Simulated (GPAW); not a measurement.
# CuO (P4/nmm) in GPAW: reference runs

Aim: a first look at CuO with PBE, on the cell as given.

Everything below comes from runs of GPAW 26.7.0. Logs are shortened: lines on timing, memory, paths and dates and some standing lists are left out, and cuts for length are marked. The log counts tension as positive stress, the text compression.

**1. Starting point**

Symmetry: P4/nmm, No. 129, tetragonal system. Conventional cell: a = 3.175 Å, b = 3.175 Å, c = 4.650 Å, α = 90.00°, β = 90.00°, γ = 90.00°. Cu (site symmetry -4m2) is surrounded by 4 O at 2.02 Å and 4 Cu at 2.25 Å. O (site symmetry 4mm) has 4 Cu at 2.02 Å as nearest neighbours.

The cell was built by a generator and needn't be a form met in nature.

**2. Single point, PBE**

File run.py:

```python
from ase import Atoms
from ase.dft.bandgap import bandgap
from ase.io import write
from ase.units import GPa
from gpaw import GPAW, PW

atoms = Atoms(['Cu', 'Cu', 'O', 'O'],
              cell=[[3.1754955, 0.0, 0.0],
                    [0.0, 3.1754955, 0.0],
                    [0.0, 0.0, 4.64953187]],
              scaled_positions=[[0.0, 0.0, 0.0],
                                [0.5, 0.5, 0.0],
                                [0.5, 0.0, 0.267],
                                [0.0, 0.5, 0.733]],
              pbc=True)

calc = GPAW(mode=PW(800),
            xc='PBE',
            kpts={'size': (8, 8, 6), 'gamma': True},
            occupations={'name': 'fermi-dirac', 'width': 0.05},
            nbands=33,
            convergence={'density': 1e-05, 'energy': 1e-05},
            maxiter=150,
            txt='gpaw.txt')
atoms.calc = calc
energy = atoms.get_potential_energy()
forces = atoms.get_forces()
stress = atoms.get_stress()
calc.write('gs.gpw')
write('result.traj', atoms)
print(f'Energy: {energy:.6f} eV')
print('Forces (eV/A):')
print(forces.round(4))
print('Stress (GPa):', (stress / GPa).round(3))
print('Fermi level:', round(calc.get_fermi_level(), 4), 'eV')
print(f'Gap: {bandgap(calc)[0]:.4f} eV, direct: {bandgap(calc, direct=True)[0]:.4f} eV')
```

Potentials or basis: GPAW PAW data sets (gpaw-data 1.2.1), pw.

Run with:

```bash
$ OMP_NUM_THREADS=1 python run.py
```

gpaw.txt:

```text
__  _  _
 | _ |_)|_||  |
 |__||  | ||/\| - 26.7.0

Input parameters:
  mode=PW(ecut=800.0),
  convergence={'density': 1e-05, 'energy': 1e-05},
  kpts=MonkhorstPack(size=(8, 8, 6), gamma=True),
  maxiter=150,
  nbands=33,
  occupations=Occupations(name='fermi-dirac', width=0.05),
  xc=XC(name='PBE')

Diagonalizing LCAO Hamiltonian
Converting LCAO to pw mode
   .-------.
  /|       |
 * |       |
 |O|       |
 | |       |
 | |       |
 | .-O-----.
 |/   Cu  /
 Cu------*

Atoms  # Å, Bohr magnetons
|   | symbol |        x |        y |        z |    initial magnetic moments |
|---|--------|----------|----------|----------|-----------------------------|
| 0 |     Cu | 0.000000 | 0.000000 | 0.000000 | ( 0.0000,  0.0000,  0.0000) |
| 1 |     Cu | 1.587748 | 1.587748 | 0.000000 | ( 0.0000,  0.0000,  0.0000) |
| 2 |      O | 1.587748 | 0.000000 | 1.241425 | ( 0.0000,  0.0000,  0.0000) |
| 3 |      O | 0.000000 | 1.587748 | 3.408107 | ( 0.0000,  0.0000,  0.0000) |

Unit cell  # Å
| periodic |        x |        y |        z |  lengths |    angles |
|----------|----------|----------|----------|----------|-----------|
|      yes | 3.175495 | 0.000000 | 0.000000 | 3.175495 | 90.000000 |
|      yes | 0.000000 | 3.175495 | 0.000000 | 3.175495 | 90.000000 |
|      yes | 0.000000 | 0.000000 | 4.649532 | 4.649532 | 90.000000 |

Number of symmetries: 8
Symmetry operations  # r_c * U_cc + t_c -> r_c
|   | kind |            matrix            |
|---|------|------------------------------|
| 0 |  E   |  1, 0, 0,  0, 1, 0,  0, 0, 1 |
| 1 |  σ   |  1, 0, 0,  0,-1, 0,  0, 0, 1 |
| 2 |  C2  |  0, 1, 0,  1, 0, 0,  0, 0,-1 |
| 3 |  S4  |  0, 1, 0, -1, 0, 0,  0, 0,-1 |
| 4 |  S4  |  0,-1, 0,  1, 0, 0,  0, 0,-1 |
| 5 |  C2  |  0,-1, 0, -1, 0, 0,  0, 0,-1 |
| 6 |  σ   | -1, 0, 0,  0, 1, 0,  0, 0, 1 |
| 7 |  C2  | -1, 0, 0,  0,-1, 0,  0, 0, 1 |

BZ-sampling:
  Number of BZ points: 384
  Number of IBZ points: 60

  Monkhorst-Pack size: [8, 8, 6]
  Monkhorst-Pack shift: [0.0625, 0.0625, 0.08333333333333333]

K-points  # in reciprocal-cell coordinates
|     |                                coordinates |     weight |
|-----|--------------------------------------------|------------|
|   0 | (  0.00000000,   0.00000000,   0.00000000) | 0.00260417 |
|   1 | (  0.00000000,   0.00000000,   0.16666667) | 0.00520833 |
|   2 | (  0.00000000,   0.00000000,   0.33333333) | 0.00520833 |
|   3 | (  0.00000000,   0.00000000,   0.50000000) | 0.00260417 |
|   4 | (  0.12500000,   0.00000000,   0.00000000) | 0.01041667 |
|   5 | (  0.12500000,   0.00000000,   0.16666667) | 0.02083333 |
|   6 | (  0.12500000,   0.00000000,   0.33333333) | 0.02083333 |
|   7 | (  0.12500000,   0.00000000,   0.50000000) | 0.01041667 |
|   8 | (  0.12500000,   0.12500000,   0.00000000) | 0.01041667 |
|   9 | (  0.12500000,   0.12500000,   0.16666667) | 0.02083333 |
| ... |                                            |            |
|  59 | (  0.50000000,   0.50000000,   0.50000000) | 0.00260417 |

Plane wave coefficients: 2433
Cutoff: 800.0 eV

Spin-components: 1 (collinear spins)
Bands:           33
Projectors:      22
Spin-degeneracy: 2
Datatype:        complex128

Parallelization:
  kpt:    1
  domain: 1
  band:   1

Density:
  Valence electrons: 34.0
  Components: 1
  Grid points: [21 21 32]
  Charge: 0.0  # |e|

Potential:
  Grid points: [21 21 32]

species:
  Cu:
    name:    Copper
    Z:       29.0
    valence: 11
    core:    18
    charge:  0.0  # [|e|]
    compensation charges:
      type: gauss
      rc: 0.33  # [Å]
      lmax: 2
    cutoffs:
      filter: 2.06  # [Å]
      core: 2.43  # [Å]
    projectors
    | kind |    occ | energy [eV] | rcut [Å] |
    |------|--------|-------------|----------|
    |   4s |  1.000 |      -4.609 |    1.164 |
    |   4p |  0.000 |      -0.698 |    1.164 |
    |   3d | 10.000 |      -5.039 |    1.058 |
    |    s |        |      22.603 |    1.164 |
    |    p |        |      26.513 |    1.164 |
    |    d |        |      22.172 |    1.058 |

    Using partial waves for Cu as LCAO basis

  O:
    name:    Oxygen
    Z:       8.0
    valence: 6
    core:    2
    charge:  0.0  # [|e|]
    compensation charges:
      type: gauss
      rc: 0.21  # [Å]
      lmax: 2
    cutoffs:
      filter: 1.17  # [Å]
      core: 0.83  # [Å]
    projectors
    | kind |    occ | energy [eV] | rcut [Å] |
    |------|--------|-------------|----------|
    |   2s |  2.000 |     -23.961 |    0.688 |
    |   2p |  4.000 |      -9.029 |    0.598 |
    |    s |        |       3.251 |    0.688 |
    |    p |        |      18.182 |    0.598 |
    |    d |        |       0.000 |    0.619 |

    Using partial waves for O as LCAO basis

Reference energy: -94124.608285  # eV

eigensolver:
  PPCG
  Converge bands: occupied
  niter=2

density mixing:
  MSR1-Mixer
  Pratt-step length: 0.05
  Maximum mixing coefficient: 0.75
  Old densities: 10
  SVD Regularization: 0.005
  Good broyden scale: 1.0
  Trust region scale: 1.0
  Backstep threshold: 4.0
  History deletion threshold: 6.0
  Fourier metric: weight=20.0, sigma=0.015

occupation numbers:
  Fermi-Dirac:
    width: 0.0500  # eV

poisson solver:
  ecut: 6400.0  # eV

xc functional:
  name: PBE with 2 nearest neighbor stencil

convergence criteria:
[... 6 lines left out ...]
|iter     | |      energy | eigst |  dens |
|---------|-|-------------|-------|-------|
|iter:   1| |  -23.389064 | +0.24 |       |
|iter:   2| |  -19.747370 | -1.59 | -0.83 |
|iter:   3| |  -16.839533 | -1.14 | -0.95 |
|iter:   4| |  -16.438208 | -2.44 | -1.42 |
|iter:   5| |  -16.436767 | -2.64 | -1.70 |
|iter:   6| |  -16.390389 | -2.97 | -1.82 |
|iter:   7| |  -16.375511 | -3.89 | -2.09 |
|iter:   8| |  -16.374223 | -4.84 | -2.63 |
|iter:   9| |  -16.374374 | -5.57 | -2.94 |
|iter:  10| |  -16.374448c| -6.37 | -3.44 |
|iter:  11| |  -16.374442c| -7.41c| -4.16 |
|iter:  12| |  -16.374437c| -8.44c| -4.71 |
|iter:  13| |  -16.374436c| -8.38c| -5.26c|

Converged in 13 steps
Energy contributions relative to reference atoms: (reference = -94124.608285)

Energy contributions:
  Kinetic:          14.839944
  Coulomb:         -17.028298
  Zero:              0.636496
  External:          0.000000
  Xc:              -14.793979
  Entropy:          -0.057197
  Spinorbit:         0.000000
  ----------------------------
  Free energy:     -16.403034
  Extrapolated:    -16.374436

dipole moment: (-15.850099, -15.850099, -20.197352)  # |e|*Ang

Fermi level: 3.815
Eigenvalues  # (at kpt = [0.000, 0.000, 0.000])
| band index |      eig [eV] | occ [0-2] |
|------------|---------------|-----------|
|          0 |       -14.688 |     2.000 |
|        ... |               |           |
|          8 |         0.200 |     2.000 |
|          9 |         1.966 |     2.000 |
|         10 |         1.978 |     2.000 |
|         11 |         2.537 |     2.000 |
|         12 |         2.735 |     2.000 |
|         13 |         2.735 |     2.000 |
[... 8 lines left out ...]
|         22 |        15.970 |     0.000 |
|         23 |        16.085 |     0.000 |
|        ... |               |           |
|         32 |        27.108 |     0.000 |

No gap
No difference between direct/indirect transitions

Forces  # eV/Ang
|       x |       y |        z |
|---------|---------|----------|
| 0.00000 | 0.00000 |  0.00000 |  # Cu   0
| 0.00000 | 0.00000 |  0.00000 |  # Cu   1
| 0.00000 | 0.00000 | -0.66444 |  # O    2
| 0.00000 | 0.00000 |  0.66444 |  # O    3

Stress tensor  # eV/Ang^3
|         x |         y |        z |
|-----------|-----------|----------|
| -0.195941 |  0.000000 | 0.000000 |
|  0.000000 | -0.195941 | 0.000000 |
|  0.000000 |  0.000000 | 0.043225 |

# Writing to gs.gpw (mode='')
```

Run time: 1.9 min. Hardware: 1 thread of Arm Neoverse V1, shared host; peak memory 0.25 GiB.

Results:

```
Free energy            : -16.4030 eV
Pressure               : 18.6 GPa
Largest force          : 0.664 eV/Å
Band gap on the k mesh : none (metal or under the smearing width)
```

Forces on the atoms (eV/Å):
```
Cu   0.000  0.000  0.000
Cu   0.000  0.000  0.000
O    0.000  0.000 -0.664
O    0.000  0.000  0.664
```

Stress tensor (GPa, compression positive):
```
31.39  0.00  0.00
 0.00 31.39  0.00
 0.00  0.00 -6.93
```

Caveat: with this Cu data set, volumes or pressures lay over 1.5 % or 2 GPa off other programs in two to four cells of ten; so large a pressure means that the cell lies far from this level's equilibrium, or that cutoff or potentials fall short; the run has no spin polarisation; semilocal functionals often make such compounds metallic where correlation or magnetic order opens a gap, which also shifts bond lengths. With open d or f shells a metallic result of PBE can be an artefact of self-interaction; +U or a hybrid may open a gap.
